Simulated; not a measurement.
Theory: DFT PBE, scalar-relativistic, plane waves, PAW. All cells share a 420 eV cutoff and Γ-centred k meshes spaced about 0.3 Å⁻¹ or finer (0.25 for metals, 2π included). No spin polarisation.

These are static total energies at zero pressure.

Two forms of CaAlBrCl₃ were relaxed alike.

A.

```
Ca Al Br Cl
1.0
     6.22280   -2.31122    0.00000
     6.22280    2.31122    0.00000
    -1.30022    0.00000    6.31263
Ca Al Br Cl
1 1 1 3
Direct
  0.03477 0.03477 0.88058
  0.35689 0.35689 0.35679
  0.63505 0.63505 0.74994
  0.40966 0.40966 0.03014
  0.17179 0.17179 0.26833
  0.89185 0.89185 0.46422
```

B.

```
Ca Al Br Cl
1.0
    -2.78928    2.78928    5.22322
     2.78928   -2.78928    5.22322
     2.78928    2.78928   -5.22322
Ca Al Br Cl
1 1 1 3
Direct
  0.00615 0.00615 0.00000
  0.52589 0.52589 0.00000
  0.28219 0.28219 0.00000
  0.02147 0.52146 0.50000
  0.52146 0.02147 0.50000
  0.74786 0.74786 0.00000
```

Question: Which would you expect to be lower, and how large is the difference?

Answer: A is lower, by 101 meV/atom. A has space group Cm (No. 8), 30.3 Å³/atom and no gap on its mesh; B has space group I4mm (No. 107), 27.1 Å³/atom and no gap. Counting Br or Cl atoms around Al and Ca (for each partner element, those within 1.25 times its shortest distance or 1.15 times the sum of covalent radii, where it is the nearest in units of that sum or under 1.3; a plus sign parts groups by distance over the sum of covalent radii), A has Ca 6, Al 4 and B has Ca 6, Al 2+4. The lower one is the more open, so pressure narrows the difference. In A, Ca has 1 Cl at 2.73 Å, 2 Br at 2.83 Å and 3 Cl at 2.91–3.05 Å; around Al lie 4 Cl at 2.26–2.43 Å; Br has 2 Ca at 2.83 Å; Cl on its first site is surrounded by 1 Al at 2.33 Å and 2 Ca at 3.05 Å; 2 more sites not described. In B, Ca has 5 Cl at 2.70–2.79 Å and 1 Br at 2.88 Å; Al is surrounded by 1 Cl at 2.32 Å, 1 Br at 2.55 Å and 4 Cl at 2.79 Å; Br is surrounded by 1 Al at 2.55 Å and 1 Ca at 2.88 Å; around Cl on a site of symmetry 2mm lie 2 Al at 2.79 Å and 2 Ca at 2.79 Å; 1 more site not described. Both come from trial cells of a structure search, whose lowest cell (P1, 31.3 Å³/atom) lies 80 meV/atom below the lower of the two.

In Cm, I4mm an odd number of electrons in the primitive cell allows no gap without spin; a larger cell or a magnetic state could open one. With atoms moved at random, A (by 80 meV/atom) fell into a lower structure. B had no clear such test and can be a saddle point. Some types were kept out of the candidates beforehand, so the set may lack a known form.

Wall times, where recorded: PBE cell relaxation (3 runs, 6 to 12 atoms), 1.8 to 5.6 min each on 1 to 4 threads; PBE phonon run, 26 min on 3 threads. They ran on Arm Neoverse V1. Launch command of the longest: `dft run input.yaml --threads 3 --pin off --max-ram 7680MiB --backend cpu --events-out ev --progress --plain --runs-dir out`. Each time covers all that its run computed. The hosts were shared, so the times are rough. The program was a development build.
